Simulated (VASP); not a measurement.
Input of a VASP 6.6.1 run:

Contents of INCAR:

```
ALGO = Normal ; EDIFF = 1E-6
ENCUT = 520 ; GGA = PE
ISIF = 2 ; ISMEAR = 0
LASPH = True ; LCHARG = False
LREAL = False ; LWAVE = False
NBANDS = 11 ; NELM = 100
PREC = Accurate ; SIGMA = 0.01
```

The input KPOINTS:

```
k-points
0
Gamma
  6 6 6
```

POSCAR

```
MgTe
1.0
    0.0000000000      2.9754042741      2.9754042741
    2.9754042741      0.0000000000      2.9754042741
    2.9754042741      2.9754042741      0.0000000000
Mg Te
1 1
Direct
    0.0000000000      0.0000000000      0.0000000000
    0.5000000000      0.5000000000      0.5000000000
```

Potentials or basis: VASP PAW PBE potentials, release 64 (Mg, Te).

Launch:

```sh
$ cat potpaw_PBE.64/Mg/POTCAR potpaw_PBE.64/Te/POTCAR > POTCAR
$ mpirun -np 1 vasp_std > vasp.out
```

Estimate the band gap on the k mesh.

0.43 eV, indirect (least direct gap 2.17 eV).

Estimate the pressure.

0.6 GPa.

Caveat: spin-orbit coupling is left out, which moves the levels of the heavy elements. A k mesh can miss the band edges.

Timing: the PBE single point behind this (2 atoms in its input) took 7.3 s on one MPI rank of Intel Xeon 6975P-C (Granite Rapids). The host was shared with other jobs, which can slow a run.
